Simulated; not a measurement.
# SrGaGeH: the cost of one run

Program: an electronic-structure code. PAW datasets, plane waves. Computed at 0 K without zero-point motion; spin polarisation is off.

### Step 1. The system as given

The unstrained cell was relaxed with r2SCAN; in each strained cell the atoms were relaxed again with r2SCAN. Names of k-points are those of the unstrained zone, where strain can split equivalent points. First state: -0.3 % biaxial strain in x and y, z held.

The symmetry is P3m1 (No. 156, trigonal); a = 4.200 Å, c = 4.982 Å in the conventional setting, 19.03 Å³ an atom. Sr has 3 H at 2.47 Å; Ga has 1 H at 1.73 Å and 3 Ge at 2.49 Å; Ge has 3 Ga at 2.49 Å; H has 1 Ga at 1.73 Å and 3 Sr at 2.47 Å.

Coordinates:

Space group P3m1 (No. 156). a = 4.200 Å, b = 4.200 Å, c = 4.982 Å, α = 90.00°, β = 90.00°, γ = 120.00°
| atom | site | symmetry | x | y | z |
| --- | --- | --- | --- | --- | --- |
| Sr | 1b | 3m. | 0.3333 | 0.6667 | 0.0028 |
| Ga | 1c | 3m. | 0.6667 | 0.3333 | 0.5580 |
| Ge | 1a | 3m. | 0.0000 | 0.0000 | 0.4403 |
| H | 1c | 3m. | 0.6667 | 0.3333 | 0.9045 |

### Step 2. -0.3 % biaxial strain in x and y, z held: PBE

File input.yaml:

```yaml
crystal:
  lattice:
    - [4.1998225174, 0.0, 0.0]
    - [-2.0999112587, 3.6371529915, 0.0]
    - [0.0, 0.0, 4.9823689211]
  atoms:
    - { symbol: Sr, position: [0.3333333333, 0.6666666667, 0.0027873975] }
    - { symbol: Ga, position: [0.6666666667, 0.3333333333, 0.5579816248] }
    - { symbol: Ge, position: [0.0, 0.0, 0.4403121563] }
    - { symbol: H, position: [0.6666666667, 0.3333333333, 0.9045218315] }
kpoints:
  mp_grid: { grid: [12, 12, 6] }
  band_path:
    path:
      - [0.0, 0.0, 0.0]
      - [0.5, 0.0, 0.0]
      - [0.3333333333, 0.3333333333, 0.0]
      - [0.0, 0.0, 0.5]
      - [0.5, 0.0, 0.5]
      - [0.3333333333, 0.3333333333, 0.5]
      - [-0.007812, 0.0, -0.5]
      - [0.0, 0.5, 0.0]
    npoints: 1
hamiltonian:
  xc: pbe
scf:
  occupations: { method: fermi_dirac, width: 0.02 }
  n_extra_bands: 5
output:
  forces: true
  stress: true
  eigenvalues: true
  write_density: true
  write_potential: true
  elf: true
  volumetric_format: npy
```

The run is started by

```
dft run input.yaml --threads 4 --pin off --max-ram 3686MiB --backend cpu --events-out ev --progress --plain --runs-dir out
```

Q: Estimate wall time and peak memory on 4 threads of Arm Neoverse N1, shared host.

About 12 s, with a peak of 0.53 GiB.
